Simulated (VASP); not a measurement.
GeH:

```
Ge H
1.0
     4.07016    0.00000    0.00000
    -2.03508    3.52486    0.00000
     0.00000    0.00000    5.66001
Ge H
2 2
Cartesian
  0.0000 2.3499 3.1968
  2.0351 1.1750 2.4632
  0.0000 2.3499 4.7467
  2.0351 1.1750 0.9133
```

Measurements of this composition are mostly on another form, of space group No. 186.

Base run:

```yaml
Program: VASP 6.6.1
Functional: PBE
Potentials_or_basis: VASP PAW PBE potentials, release 64 (Ge_d, H)
Cutoff: 520 eV
k_mesh: 6 × 6 × 4
Occupations: gaussian, width 0.05 eV
Spin: no spin polarisation
```

Its results: band gap on the k mesh 0.84 eV, direct; pressure 0.0 GPa; largest force 0.007 eV/Å.

Question: The run is repeated on the same cell with these changes: functional from PBE to HSE06; further incar settings from ALGO = Fast; EDIFF = 1e-07; NBANDS = 23 to ALGO = Normal; EDIFF = 1e-07; NBANDS = 23. What comes out?

Answer: Band gap on the k mesh 1.60 eV, direct; pressure -1.4 GPa; largest force 0.202 eV/Å.

Caveats: the PAW data sets were made with another functional, which shifts forces and pressure a little (some runs).

A k mesh can miss the band edges.

Wall time of the runs with 4 atoms in the input: PBE single point, 25 s; HSE06 single point, 69 min. They ran on one MPI rank of Intel Xeon 6975P-C (Granite Rapids). Launch command: `mpirun -np 1 vasp_std > vasp.out`. This isn't a like-for-like benchmark. The hosts were shared, so the times are rough.
